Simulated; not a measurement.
**Si in Al(100), 2x2: scattering by a point defect**

Aim: the resistance that Si in Al(100), 2x2 adds to the host.

Program: an electronic-structure code. Level of theory: plane-wave DFT, PBE, PAW files; ballistic transport by layer matching (Landauer), zero bias; PAW set soft_1, in the first sound run; inputs show where later runs differ. Results are calculated unless marked as measured.

## (1) Starting point

The cell holds 48 atoms: 47 Al and 1 Si. Its edges and angles: a = 5.725 Å, b = 5.725 Å, c = 24.288 Å, α = 90.0°, β = 90.0°, γ = 90.0°. It derives from Al. Regions: lead, 24 atoms (24 Al); scattering region, 24 atoms (23 Al and 1 Si). The structure is stacked along c, and the current runs across the ab planes.

## (2) Transmission at ideal sites

The defect sits in one plane of the supercell, all atoms on ideal sites; the layers about the cell's end are the lead. The mesh across the current, 10×10, is finer than the density's, because channels open and close sharply across the zone. Energies from -0.1 to 0.1 eV in steps of 0.05 eV are too few for the program's thermal sum, so it prints no conductance; for a metal the transmission near the Fermi level serves, at a fraction of the cost.

The input, input.yaml:

```yaml
crystal:
  lattice:
    - [5.7246940741, 0.0, 0.0]
    - [0.0, 5.7246940741, 0.0]
    - [0.0, 0.0, 24.28782]
  atoms:
    - { symbol: Al, position: [0.0, 0.0, 0.0416666667] }
    - { symbol: Al, position: [0.0, 0.5, 0.0416666667] }
    - { symbol: Al, position: [0.5, 0.0, 0.0416666667] }
    - { symbol: Al, position: [0.5, 0.5, 0.0416666667] }
    - { symbol: Al, position: [0.25, 0.25, 0.125] }
    - { symbol: Al, position: [0.25, 0.75, 0.125] }
    - { symbol: Al, position: [0.75, 0.25, 0.125] }
    - { symbol: Al, position: [0.75, 0.75, 0.125] }
    - { symbol: Al, position: [0.0, 0.0, 0.2083333333] }
    - { symbol: Al, position: [0.0, 0.5, 0.2083333333] }
    - { symbol: Al, position: [0.5, 0.0, 0.2083333333] }
    - { symbol: Al, position: [0.5, 0.5, 0.2083333333] }
    - { symbol: Al, position: [0.25, 0.25, 0.2916666667] }
    - { symbol: Al, position: [0.25, 0.75, 0.2916666667] }
    - { symbol: Al, position: [0.75, 0.25, 0.2916666667] }
    - { symbol: Al, position: [0.75, 0.75, 0.2916666667] }
    - { symbol: Al, position: [0.0, 0.0, 0.375] }
    - { symbol: Al, position: [0.0, 0.5, 0.375] }
    - { symbol: Al, position: [0.5, 0.0, 0.375] }
    - { symbol: Al, position: [0.5, 0.5, 0.375] }
    - { symbol: Al, position: [0.25, 0.25, 0.4583333333] }
    - { symbol: Al, position: [0.25, 0.75, 0.4583333333] }
    - { symbol: Al, position: [0.75, 0.25, 0.4583333333] }
    - { symbol: Al, position: [0.75, 0.75, 0.4583333333] }
    - { symbol: Si, position: [0.0, 0.0, 0.5416666667] }
    - { symbol: Al, position: [0.0, 0.5, 0.5416666667] }
    - { symbol: Al, position: [0.5, 0.0, 0.5416666667] }
    - { symbol: Al, position: [0.5, 0.5, 0.5416666667] }
    - { symbol: Al, position: [0.25, 0.25, 0.625] }
    - { symbol: Al, position: [0.25, 0.75, 0.625] }
    - { symbol: Al, position: [0.75, 0.25, 0.625] }
    - { symbol: Al, position: [0.75, 0.75, 0.625] }
    - { symbol: Al, position: [0.0, 0.0, 0.7083333333] }
    - { symbol: Al, position: [0.0, 0.5, 0.7083333333] }
    - { symbol: Al, position: [0.5, 0.0, 0.7083333333] }
    - { symbol: Al, position: [0.5, 0.5, 0.7083333333] }
    - { symbol: Al, position: [0.25, 0.25, 0.7916666667] }
    - { symbol: Al, position: [0.25, 0.75, 0.7916666667] }
    - { symbol: Al, position: [0.75, 0.25, 0.7916666667] }
    - { symbol: Al, position: [0.75, 0.75, 0.7916666667] }
    - { symbol: Al, position: [0.0, 0.0, 0.875] }
    - { symbol: Al, position: [0.0, 0.5, 0.875] }
    - { symbol: Al, position: [0.5, 0.0, 0.875] }
    - { symbol: Al, position: [0.5, 0.5, 0.875] }
    - { symbol: Al, position: [0.25, 0.25, 0.9583333333] }
    - { symbol: Al, position: [0.25, 0.75, 0.9583333333] }
    - { symbol: Al, position: [0.75, 0.25, 0.9583333333] }
    - { symbol: Al, position: [0.75, 0.75, 0.9583333333] }
kpoints:
  mp_grid: { grid: [4, 4, 1] }
hamiltonian:
  xc: pbe
  pseudopotentials: { kind: paw, paw: { folder: soft_1 } }
scf:
  occupations: { method: fermi_dirac, width: 0.1 }
output:
  transmission: { leads: [[0, 4]], kmesh: [10, 10], e_range: [-0.1, 0.1], de: 0.05 }
  write_potential: true
  write_density: true
  volumetric_format: npy
  elf: true
```

Run with:

```console
> dft run input.yaml --threads 4 --pin off --max-ram 15360MiB --backend cpu --events-out ev --progress --plain --runs-dir out
```

Numbers of over 12 decimals in the logs are rounded to 6 here.

Output:

```text
Engine: dft, aarch64-unknown-linux-gnu
Pseudopotentials: kind: paw
Pseudopotential: Al, paw, valence charge 3, recommended cutoff 420 eV (normal), soft_1/Al.paw
Pseudopotential: Si, paw, valence charge 4, recommended cutoff 420 eV (normal), soft_1/Si.paw
Functional definition: PBE
  parameter kappa = 0.804
  parameter beta = 0.066725
  exchange = pbe_x(kappa = kappa, mu = beta*pi^2/3)
  correlation = pbe_c(beta = beta)
Crystal: 48 atoms, lattice volume = 795.963 Å³
Basis set: ecut = 420 eV, 15629 PW (Γ)
Bands: 121, of which v1, the nominal top of the filled ones, is band 73 counted from 1 (72 counted from 0)
Symmetry: 16 space group operations
Space group: P4/mmm (ITA 123), of the structure as read, at distance tolerance 9.3e-5 Å
k-points: 6 of 16
Non-local potential: Al, projectors of the file, l = 0: 2, l = 1: 2, l = 2: 1
Non-local potential: Si, projectors of the file, l = 0: 2, l = 1: 2, l = 2: 1
PAW form: soft (Blöchl's): semilocal exchange-correlation on the pseudo side does not see the compensation charge
PAW one-centre angular grid: Al, 110 points (default); XC on 64 Gauss nodes
PAW one-centre angular grid: Si, 110 points (default); XC on 64 Gauss nodes
Initial density: superposition of atomic densities (chi_scale 0.1, normalization cell, long waves kept (reshape's long-wave potential 0.43 eV rms))
Initial wavefunctions: pseudopotential atomic-orbital guess
Functional: x = pbe(κ = 0.804, μ = 0.219515), c = pbe(β = 0.066725)
SCF iter   1: F=—  HF=-25901.999568 eV  |F-HF|=—  |Δ(HF+E_count)|=         —  Δρ=2.56e-2  dr2=1.39e2  ethr=3.10e-3  ⟨swp⟩=6.2  Hψ=3279  notcnv=0  defer=17
preconditioner: auto → Kerker (q_TF=auto, 2.054 Å⁻¹)  [metal: Δε(μ)=0.033 eV  Ē_g=6.752 eV  σ=0.100 eV  W_gap=0.08  n_scr=110 (ndim 8)  ℏωp=15.8 eV  f_vac=0.000  D(μ)=23.65/eV (n_scr^D=148)]
SCF iter   2: F=—  HF=-25899.669349 eV  |F-HF|=—  |Δ(HF+E_count)|=    2.33e0  Δρ=1.59e-2  dr2=3.03e1  ethr=3.10e-3  ⟨swp⟩=3.0  Hψ=924  notcnv=0  defer=51
SCF iter   3: F=—  HF=-25898.295610 eV  |F-HF|=—  |Δ(HF+E_count)|=    1.37e0  Δρ=3.07e-3  dr2=2.67e-1  ethr=3.10e-3  ⟨swp⟩=2.5  Hψ=1014  notcnv=0  defer=52
SCF iter   4: F=—  HF=-25898.252340 eV  |F-HF|=—  |Δ(HF+E_count)|=   4.33e-2  Δρ=2.93e-4  dr2=3.07e-2  ethr=1.84e-4  ⟨swp⟩=2.0  Hψ=782  notcnv=0  defer=66
SCF iter   5: F=—  HF=-25898.251910 eV  |F-HF|=—  |Δ(HF+E_count)|=   4.31e-4  Δρ=7.81e-5  dr2=2.53e-3  ethr=2.11e-5  ⟨swp⟩=1.0  Hψ=652  notcnv=0  defer=66
SCF iter   6: F=—  HF=-25898.251870 eV  |F-HF|=—  |Δ(HF+E_count)|=   3.96e-5  Δρ=1.23e-5  dr2=5.52e-5  ethr=1.74e-6  ⟨swp⟩=1.0  Hψ=652  notcnv=0  defer=66
SCF iter   7: F=—  HF=-25898.251893 eV  |F-HF|=—  |Δ(HF+E_count)|=   2.33e-5  Δρ=2.03e-6  dr2=1.21e-6  ethr=3.81e-8  ⟨swp⟩=1.5  Hψ=724  notcnv=0  defer=66
SCF iter   8: F=-25898.251893 eV  HF=-25898.251893 eV  |F-HF|=1.33e-8  |Δ(HF+E_count)|=   2.18e-8  Δρ=4.19e-7  dr2=1.43e-8  ethr=6.90e-11  ⟨swp⟩=17.7  Hψ=3289  notcnv=0
SCF 1 converged in 8 iterations: F = -25898.251893 eV  dr2 = 1.43e-8
  greatest PAW one-centre occupation: 0.663 electrons in one spin orbital (limit 2), on the Si atom at site 24 (counted from 0), in its partial waves of l = 0
transmission: 68 of 651 steps passed
transmission: 138 of 651 steps passed
[...]
transmission: 651 of 651 steps passed
SCF converged after 8 iterations
Free energy (F): -25898.251893 eV
Harris-Foulkes:  -25898.251893 eV  (|F-HF|=1.33e-8)
Internal energy: -25897.547283 eV  (E = F + TS)
E sigma→0 (E₀):  -25897.899588 eV
Entropy (-TS):   -0.704610 eV (-14.679 meV/atom)
Fermi energy:    7.796062 eV
--- Per-component energies (eV) ---
  E_band       = 504.335953
  E_kinetic    = 1093.471348
  E_local      = 473.813954  (includes V_loc(G=0)·N_el)
  E_nonlocal   = 490.872897
  E_hartree    = 13.458360
  E_xc         = -1825.614924
  E_vxc        = -1415.934430  (∫ρ·V_xc dr)
  E_paw        = -22572.449622  (= ΣΔE_a)
  E_vpaw       = -164.804072  (= ΣTr[D̂ρ^β])
  E_aug_tail   = -0.000059  (compensation charges beyond the density's cutoff)
  E_ewald      = -3571.099236
  E_smearing   = -0.704610  (= −TS)
  E_closure    = -0.000000  (closes the sum)
  Σ components = -25898.251893   (vs F -25898.251893, Δ=0.00e0)
--- Band table (eV; the first three rows and the last of 6) ---
  k-point 0: bands = [... 69 lower, 7.0664, 7.0664, 7.1853, 7.1853, 7.1982, 7.1982, 7.2031, 7.2047, ... 44 higher]
  k-point 1: bands = [... 69 lower, 7.4365, 7.4511, 7.4594, 7.4764, 7.4895, 8.0067, 8.1295, 8.2714, ... 44 higher]
  k-point 2: bands = [... 69 lower, 7.5453, 7.5534, 7.5595, 8.0784, 8.1435, 8.1689, 8.2039, 8.2273, ... 44 higher]
  k-point 5: bands = [... 69 lower, 8.0613, 8.0613, 8.0727, 8.0754, 8.6638, 8.6638, 8.7119, 8.7326, ... 44 higher]
--- Transmission ---
  basis      : 293 plane waves across, 31 finite elements along
  points     : 21, standing for a mesh of 10 x 10
  energies   : 5 from -0.100000 to 0.100000 eV about the Fermi level, 0.050000 eV apart; the leads are filled to 0.000000 eV, and channels, transmission and decay are at 0.000000 eV
  crystal 0  : Al4, at the sites [0, 4], period 2.0240 Å, over 22.26 Å; its Hamiltonian steps by up to 13.4 meV
    offset         : up to 0.0000 Å between an atom of the period and one for which it stands
    channels       : 6.130000e0 a spin
    conductance    : none, the energies end too early or step too widely for 300 K: set another output.transmission.e_range or a lower de, or, where they end at an eighth of basis.ecutwfc, a higher one
  junction   : crystal 0 to crystal 0, 1.33 to 23.59 Å
    transmission   : 5.751013e0 a spin
    conductance    : none, the energies end too early or step too widely for 300 K: set another output.transmission.e_range or a lower de, or, where they end at an eighth of basis.ecutwfc, a higher one
```

It took 4.7 min on 4 threads of Arm Neoverse V1, shared host; peak memory 2.4 GiB.

The column dr2 measures how far the density is from self-consistency, as an energy; F and HF (Harris–Foulkes) agree once it is small.

This run has no spin polarisation although its electron count is odd.

This step gave:

```yaml
free_energy: -25898.2519 eV
energy_at_zero_smearing: -25897.8996 eV
fermi_energy: 7.796 eV
cell_area: 32.77 Å²
transmission_per_spin_nearest_the_fermi_level: 5.751
open_channels_per_spin_nearest_the_fermi_level: 6.13
step_of_the_lead_s_potential: 13.4 meV
```

Per spin. The transmission, zone mean by energy, zero at the Fermi level:

```tsv
energy (eV)	transmission, zone mean
-0.1000	5.76
-0.0500	5.83
0.0000	5.75
0.0500	5.79
0.1000	5.92
```

Per spin. Open channels, zone mean, lead against energy, zero at the Fermi level:

```tsv
energy (eV)	open channels, zone mean, lead
-0.1000	6.13
-0.0500	6.21
0.0000	6.13
0.0500	6.29
0.1000	6.37
```

Transmission over k1 and k2. At 0.0000 eV from the Fermi level.

Values, 10 rows by 10 columns:
```
3.48 3.77 3.88 5.78 5.66 5.45 5.66 5.78 3.88 3.77
5.41 3.88 5.73 6.20 5.43 5.95 5.43 6.20 5.73 3.88
7.62 5.78 6.20 7.34 4.79 7.34 4.79 7.34 6.20 5.78
7.74 5.66 5.43 4.79 8.51 4.99 8.51 4.79 5.43 5.66
7.77 5.45 5.95 7.34 4.99 8.87 4.99 7.34 5.95 5.45
7.74 5.66 5.43 4.79 8.51 4.99 8.51 4.79 5.43 5.66
7.62 5.78 6.20 7.34 4.79 7.34 4.79 7.34 6.20 5.78
5.41 3.88 5.73 6.20 5.43 5.95 5.43 6.20 5.73 3.88
3.48 3.77 3.88 5.78 5.66 5.45 5.66 5.78 3.88 3.77
3.48 3.48 5.41 7.62 7.74 7.77 7.74 7.62 5.41 3.48
```
Columns: k1 (b1) from -0.5 to 0.4; rows upwards: k2 (b2) from -0.5 to 0.4.

Open channels over k1 and k2. At 0.0000 eV from the Fermi level.

Ten even steps from '_' (4.00) to '@' (9.00):
```
______==========____
==__==**======**==__
%%==**%%::%%::%%**==
%%====::@@::@@::====
%%====%%::@@::%%====
%%====::@@::@@::====
%%==**%%::%%::%%**==
==__==**======**==__
______==========____
____==%%%%%%%%%%==__
```
Columns: k1 (b1) from -0.5 to 0.4; rows upwards: k2 (b2) from -0.5 to 0.4.

Valence density in the ca plane at fractional y = 0.000, with atoms of Al and Si within 0.2 Å of it. It is the smooth field of the valence electrons, not physical close to the nuclei.

Values in e/Å³, 8 rows by 16 columns, each cell a mean:
```
0.17 0.15 0.17 0.15 0.17 0.14 0.17 0.15 0.31 0.31 0.21 0.14 0.18 0.14 0.17 0.14
0.20 0.20 0.19 0.19 0.20 0.20 0.19 0.18 0.23 0.26 0.19 0.19 0.20 0.20 0.19 0.19
0.20 0.20 0.18 0.18 0.20 0.20 0.19 0.18 0.19 0.20 0.18 0.18 0.20 0.20 0.19 0.18
0.16 0.12 0.16 0.14 0.16 0.12 0.16 0.14 0.16 0.11 0.17 0.14 0.16 0.11 0.16 0.13
0.17 0.14 0.17 0.15 0.17 0.14 0.17 0.15 0.17 0.14 0.17 0.14 0.18 0.14 0.17 0.14
0.20 0.20 0.19 0.19 0.20 0.20 0.19 0.19 0.20 0.20 0.18 0.19 0.20 0.20 0.19 0.19
0.20 0.20 0.18 0.18 0.20 0.20 0.19 0.18 0.26 0.30 0.19 0.18 0.20 0.20 0.19 0.18
0.16 0.12 0.16 0.14 0.16 0.12 0.16 0.14 0.30 0.27 0.21 0.13 0.16 0.11 0.16 0.13
```
Columns run along c (16.0 Å, from fractional 0.17 to 0.83 of the cell), rows up along a (5.7 Å). Atoms in or near the plane, at fractional coordinates: Al at (0.21, 0.00), Al at (0.21, 0.50), Al at (0.38, 0.00), Al at (0.38, 0.50), Si at (0.54, 0.00), Al at (0.54, 0.50), Al at (0.71, 0.00), Al at (0.71, 0.50).

Electrostatic potential energy in the ca plane at fractional y = 0.000, with atoms of Al and Si within 0.2 Å of it. With pseudopotentials it is smooth inside the atoms' cores, unlike the true potential.

Ten even steps from '0' (-10 eV) to '9' (11 eV), each cell a mean:
```
51683279998506832799985000027999851683179998
73111589998730115899987300158999873111588998
87556888888875568888888765688888887656888888
98878898888988788988889887899888898878898888
87556888888875568888888755688888887556888888
72111589998731115899987311158999873111589998
51683279998506832799985168327999851584179998
41894179998418941799985189516999851795169998
61341389998613413799986124137999861241379998
85224788888852247888888522368888885323688888
88777898888987778988888877788888898777898888
88777898888987778988889877889888888777898888
85224788888852247888888622478888885323688888
61341389998612413799986100037999861241379998
41894179998419941799985004017999851896169998
```
Columns run along c (16.0 Å, from fractional 0.17 to 0.83 of the cell; values clipped at the 3rd and 97th percentile), rows up along a (5.7 Å). Atoms in or near the plane, at fractional coordinates: Al at (0.21, 0.00), Al at (0.21, 0.50), Al at (0.38, 0.00), Al at (0.38, 0.50), Si at (0.54, 0.00), Al at (0.54, 0.50), Al at (0.71, 0.00), Al at (0.71, 0.50).

ELF in the ca plane at fractional y = 0.000, with atoms of Al and Si within 0.2 Å of it. It is the smooth field of the valence electrons, not physical close to the nuclei.

Values, 8 rows by 16 columns, each cell a mean:
```
0.41 0.29 0.45 0.36 0.41 0.28 0.46 0.33 0.63 0.60 0.47 0.35 0.42 0.27 0.46 0.35
0.61 0.61 0.58 0.56 0.61 0.61 0.59 0.52 0.58 0.63 0.52 0.57 0.61 0.61 0.58 0.56
0.60 0.58 0.55 0.52 0.60 0.58 0.56 0.52 0.54 0.52 0.53 0.53 0.60 0.57 0.56 0.52
0.32 0.25 0.41 0.32 0.33 0.24 0.41 0.33 0.35 0.24 0.43 0.31 0.34 0.23 0.42 0.31
0.41 0.29 0.45 0.36 0.41 0.29 0.45 0.37 0.41 0.27 0.46 0.36 0.42 0.27 0.46 0.35
0.61 0.62 0.58 0.57 0.61 0.61 0.59 0.55 0.54 0.55 0.53 0.58 0.61 0.62 0.58 0.56
0.60 0.58 0.55 0.52 0.60 0.57 0.56 0.47 0.62 0.67 0.50 0.52 0.60 0.57 0.56 0.52
0.33 0.26 0.41 0.31 0.34 0.25 0.42 0.29 0.60 0.58 0.45 0.30 0.35 0.24 0.42 0.31
```
Columns run along c (16.0 Å, from fractional 0.17 to 0.83 of the cell), rows up along a (5.7 Å). Atoms in or near the plane, at fractional coordinates: Al at (0.21, 0.00), Al at (0.21, 0.50), Al at (0.38, 0.00), Al at (0.38, 0.50), Si at (0.54, 0.00), Al at (0.54, 0.50), Al at (0.71, 0.00), Al at (0.71, 0.50).

Over the solved energies the transmission per spin lies between 5.75 and 5.92, out of 6.23 channels of the lead on average (up to 6.37).

## (3) Resistance at ideal sites

This step: plane-wave DFT, PBE, PAW files; ballistic transport by layer matching (Landauer), zero bias; area resistance of the defect plane and resistivity an atomic per cent; PAW set soft_1.

This step gave:

- area resistance: 0.04942 fΩ m²
- T over the leads' mean channel count: 0.9324
- resistivity per at.% scaled from this dense plane, with the factor 3/4 for isotropic scattering: 0.7324 µΩ cm

Averaged over the energies near the Fermi level, 93.2 % of the channels pass, which makes 0.0494 fΩ m².

By hand, with T and the leads' channels N averaged over the energies near the Fermi level: RA = A (h/2e²)(1/T − 1/N) = 32.77×10⁻²⁰ m² × 12 906 Ω × (1/5.790 − 1/6.21) = 0.0494 fΩ m². Per atomic per cent: RA × A / V_atom × 0.01 × 3/4 = 0.732 µΩ cm, with the host's V_atom = 16.58 Å³.

[end of part 1 of 2]

[Logs are printed without paths, hosts, clocks, repeated set-up lines and the standing remarks that a program may print on its own settings, such as how far it seeks lower states.]

[Hosts, paths, dates, database ids (printed as entryN), source tags and the programs' standing remarks are cut or masked in the printed files.]
